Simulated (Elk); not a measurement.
## Eigenvalues along a path: a virtual crystal with nuclear charges 25.56

```
cell (Å)
  -1.4103 1.4103 1.4103
  1.4103 -1.4103 1.4103
  1.4103 1.4103 -1.4103
atom  nuclear charge  fractional position
  1  25.56  0.0000 0.0000 0.0000
```

The cell is a prototype at a set volume, not relaxed; it needn't be the stable phase.

Computed with Elk 11.2.3 (with local patches); functional PBE, scalar-relativistic. Settings: a Γ-centred 19×19×19 k mesh, Fermi–Dirac smearing of 0.082 eV, R·Kmax = 7.5, lmax = 8, sphere radii Z=25.56 2.19 bohr, no spin polarisation. Methods: all-electron APW+lo with Dirac cores.

Fractional nuclear charges stand for the mean of neighbouring elements (virtual-crystal approximation).

Spin polarisation is left out, though a magnetic state may lie lower. Elk's basis wasn't converged run by run.

Path points, in fractions of the reciprocal vectors: Γ (0.000, 0.000, 0.000), H (0.500, -0.500, 0.500), N (0.000, 0.000, 0.500), P (0.250, 0.250, 0.250). The distance column jumps between branches of the path. Levels in eV from the Fermi level; bands 5 to 10, counted from the lowest band of the run. The gap is zero.

```
# k(1/Å) point b5 b6 b7 b8 b9 b10
0.000 Γ -8.60 -1.61 -1.61 -1.61 0.09 0.09
0.223 - -8.39 -1.61 -1.61 -1.54 -0.02 0.14
0.446 - -7.77 -1.60 -1.60 -1.36 -0.36 0.27
0.668 - -6.81 -1.57 -1.57 -1.07 -0.88 0.45
0.891 - -5.66 -1.53 -1.43 -1.43 -0.70 0.73
1.114 - -4.58 -2.24 -1.17 -1.17 -0.27 1.27
1.337 - -3.95 -2.93 -0.74 -0.74 0.16 2.40
1.559 - -3.86 -3.54 -0.19 -0.19 0.57 4.23
1.782 - -4.08 -4.01 0.42 0.42 0.89 6.52
2.005 - -4.31 -4.30 0.95 0.95 1.10 8.85
2.228 H -4.40 -4.40 1.17 1.17 1.17 10.09
2.453 - -4.30 -4.30 0.86 0.94 1.18 9.45
2.678 - -4.05 -4.00 0.11 0.35 1.22 8.05
2.903 - -3.80 -3.50 -0.79 -0.29 1.29 6.45
3.128 - -3.82 -2.80 -1.63 -0.57 1.36 4.83
3.353 - -4.17 -2.31 -1.92 -0.38 1.42 3.24
3.578 - -4.53 -2.73 -0.85 -0.06 1.46 1.75
3.803 N -4.67 -2.88 0.09 0.35 0.42 1.48
4.028 - -4.71 -2.82 -0.29 0.13 0.32 1.28
4.253 - -4.98 -2.66 -1.31 0.00 0.27 0.78
4.478 - -5.74 -2.40 -1.82 -0.13 0.13 0.22
4.703 - -6.81 -2.12 -1.80 -0.55 -0.19 0.16
4.928 - -7.76 -1.86 -1.67 -1.10 -0.12 0.13
5.153 - -8.38 -1.68 -1.61 -1.48 0.02 0.10
5.378 Γ -8.60 -1.61 -1.61 -1.61 0.09 0.09
5.605 - -8.38 -1.65 -1.65 -1.45 0.06 0.06
5.832 - -7.74 -1.82 -1.82 -1.01 0.01 0.01
6.059 - -6.76 -2.10 -2.10 -0.29 0.01 0.01
6.286 - -5.54 -2.44 -2.44 0.07 0.07 0.68
6.513 - -4.30 -2.73 -2.73 0.17 0.17 1.93
6.740 - -3.28 -2.92 -2.92 0.27 0.27 3.50
6.967 - -2.96 -2.96 -2.74 0.36 0.36 5.50
7.194 - -2.89 -2.89 -2.71 0.40 0.40 7.91
7.307 P -2.83 -2.83 -2.83 0.41 0.41 9.14
7.421 - -2.98 -2.75 -2.75 0.40 0.40 8.61
7.648 - -3.27 -2.62 -2.62 0.35 0.35 7.81
7.874 - -3.33 -2.60 -2.60 0.30 0.30 7.42
8.101 - -3.03 -2.77 -2.77 0.32 0.32 7.43
8.328 - -3.13 -3.13 -2.34 0.46 0.46 7.79
8.555 - -3.59 -3.59 -1.33 0.68 0.68 8.39
8.782 - -4.02 -4.02 -0.19 0.92 0.92 9.11
9.009 - -4.30 -4.30 0.77 1.10 1.10 9.78
9.236 H -4.40 -4.40 1.17 1.17 1.17 10.09
11.165 P -2.83 -2.83 -2.83 0.41 0.41 9.14
11.277 - -2.92 -2.88 -2.68 0.40 0.41 8.18
11.500 - -3.26 -3.02 -2.26 0.32 0.39 6.34
11.722 - -3.82 -3.00 -1.62 0.23 0.38 4.64
11.945 - -4.33 -2.94 -0.79 0.15 0.36 3.08
12.168 - -4.63 -2.89 0.10 0.15 0.35 1.78
12.279 N -4.67 -2.88 0.09 0.35 0.42 1.48
```

Run time: the Elk run behind this took 20 s on one thread of Arm Neoverse V1. Launch command: `OMP_NUM_THREADS=1 elk`. The host was shared with other jobs.
